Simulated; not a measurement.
Level of theory: DFT PBE, scalar-relativistic, plane waves, PAW. All cells share a 420 eV cutoff and Γ-centred k meshes spaced at most about 0.3 Å⁻¹ (about 0.25 or finer for metals, 2π included). Spin is collinear in cells that carry moments; the others ran without spin or lost their moments.

All energies are static (0 K, no zero-point motion).

Compare these two cells of MnB5, each relaxed at this level.

1. (no moments)

```
CELL_PARAMETERS angstrom
1.45200 0.83831 5.95116
-1.45200 0.83831 5.95116
0.00000 -1.67663 5.95116
ATOMIC_POSITIONS crystal
Mn 0.00000 0.00000 0.00000
B 0.50000 0.50000 0.50000
B 0.59004 0.59004 0.59004
B 0.40996 0.40996 0.40996
B 0.23768 0.23768 0.23768
B 0.76232 0.76232 0.76232
```

2. (parallel moments up to 1.8 μB)

```
CELL_PARAMETERS angstrom
1.46112 0.84358 6.02046
-1.46112 0.84358 6.02046
0.00000 -1.68715 6.02046
ATOMIC_POSITIONS crystal
Mn 0.00000 0.00000 0.00000
B 0.50000 0.50000 0.50000
B 0.58910 0.58910 0.58910
B 0.41090 0.41090 0.41090
B 0.23934 0.23934 0.23934
B 0.76066 0.76066 0.76066
```

Question: Which magnetic state is lower, and by how much?

Answer: Cell 2 is lower, by 33 meV/atom. The two are one arrangement of atoms in two magnetic states, so this is the energy between those states, with the strain that each brings. Cell 1 has space group R-3m (No. 166), 7.2 Å³/atom and no gap on its mesh; cell 2 has space group R-3m (No. 166), 7.4 Å³/atom and no gap. Even the lower one lies +0.09 eV/atom against the reference forms of the elements (uncorrected), so neither is stable at this level. In cell 1, around Mn lie 6 B at 2.16 Å and 6 B at 2.39 Å; around B on a site of symmetry -3m lie 2 B at 1.61 Å and 6 B at 2.10 Å; B on a site of symmetry 3m is surrounded by 1 B at 1.61 Å, 3 B at 1.71 Å and 3 Mn at 2.16 Å; 1 more site not described. In cell 2, Mn is surrounded by 6 B at 2.19 Å and 6 B at 2.39 Å; B on a site of symmetry -3m has 2 B at 1.61 Å; B on a site of symmetry 3m is surrounded by 1 B at 1.61 Å, 3 B at 1.71 Å and 3 Mn at 2.19 Å; 1 more site not described. Both come from invented guesses.

Another magnetic order may lie lower.
